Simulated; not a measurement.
## Infrared modes and screening in LaP (zincblende)

Perturbation theory with PBEsol in a PAW code on the PBEsol cell, ground state and force constants on a 6×6×6 mesh. These are computed values for a spin-unpolarised cell that may be hypothetical; none is a measurement.

Space group F-43m (No. 216), cubic; conventional cell a = 6.547 Å, 35.07 Å³ an atom. Around La lie 4 P at 2.83 Å; around P lie 4 La at 2.83 Å.

```yaml
crystal:
  lattice:
    - [0.00000, 3.27330, 3.27330]
    - [3.27330, 0.00000, 3.27330]
    - [3.27330, 3.27330, 0.00000]
  atoms:
    - { symbol: La, position: [0.00000, 0.00000, 0.00000] }
    - { symbol: P, position: [0.25000, 0.25000, 0.25000] }
```

Optical modes without the longitudinal term:

| ω (cm⁻¹) | degeneracy | IR intensity, summed over the level ((D/Å)²/amu) |
| --- | --- | --- |
| 240 | 3 | 28.42 |

The optical mode at Γ lies at 240 cm⁻¹ without the longitudinal term. With the long-range field the highest mode reaches 302 cm⁻¹.

The electronic dielectric tensor ε∞ is 8.58 in all directions. With the ions relaxed, ε⁰ is 13.6 in all directions. Born charges, averaged over directions: La +3.22, P -3.22 e.

With one polar mode in a cubic crystal the Lyddane-Sachs-Teller relation applies: (ω_LO/ω_TO)² = (301.9/239.9)² = 1.584, and ε⁰/ε∞ = 13.587/8.580 = 1.584. The refractive index √ε∞ is 2.93.

For comparison, on the r2SCAN cell the mean ε∞ is 7.30 with r2SCAN (ground state on 6×6×6; least gap 1.74 eV in its run on 6×6×6 and the special points), 8.02 with PBE.

Spin-orbit coupling is left out.

Timing: 8 timed runs behind this took 2 to 44 s of wall time each (median 6.7 s), on 2 threads of Arm Neoverse V2. For example: PBE band structure (2 atoms), 2 s; r2SCAN single point (2 atoms), 2.9 s; PBEsol relaxation (2 atoms), 3.8 s; PBE relaxation (2 atoms), 5.4 s; r2SCAN relaxation (2 atoms), 8 s; PBEsol phonon run, 21 s. Each time covers all that its run computed. The hosts were shared, so the times are rough. The program was a development build.
